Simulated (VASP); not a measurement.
SiGe: single point with PBE

SiGe:

```
CELL_PARAMETERS angstrom
3.68624 0.00000 0.00000
-1.84312 3.19238 0.00000
0.00000 0.00000 6.13068
ATOMIC_POSITIONS crystal
Ge 0.00000 0.00000 0.00000
Ge 0.00000 0.00000 0.50000
Si 0.33333 0.66667 0.25000
Si 0.66667 0.33333 0.75000
```

The cell was built by a generator and needn't be a form met in nature.

```yaml
Program: VASP 6.6.1
Task: single point
Functional: PBE
Potentials_or_basis: VASP PAW PBE potentials, release 64 (Ge_d, Si)
Cutoff: 520 eV
k_mesh: 6 × 6 × 4
Occupations: fermi-dirac, width 0.02 eV
Spin: no spin polarisation
```

* Pressure: 1.5 GPa
* Band gap on the k mesh: none (metal or under the smearing width)

Stress tensor (GPa, compression positive):
```
0.50 0.00 0.00
0.00 0.50 0.00
0.00 0.00 3.64
```

Levels at points of the mesh, in eV from the Fermi level:
| k point | band 16 | band 17 | band 18 | band 19 | band 20 | band 21 |
| --- | --- | --- | --- | --- | --- | --- |
| (0.00, 0.00, 0.00) | 0.40 | 0.44 | 1.18 | 1.18 | 2.86 | 2.86 |
| (0.50, 0.00, 0.00) | -4.67 | -2.87 | 0.53 | 0.87 | 1.04 | 1.59 |
| (0.00, 0.00, 0.50) | 0.21 | 0.21 | 0.21 | 2.05 | 2.05 | 3.21 |
| (0.50, 0.00, 0.50) | -1.89 | -1.64 | -1.64 | -1.44 | -1.44 | 2.36 |

Wall time 28 s on 1 thread of AMD EPYC 7R13 Processor (Zen 3), on a shared host, peak memory 0.16 GiB.
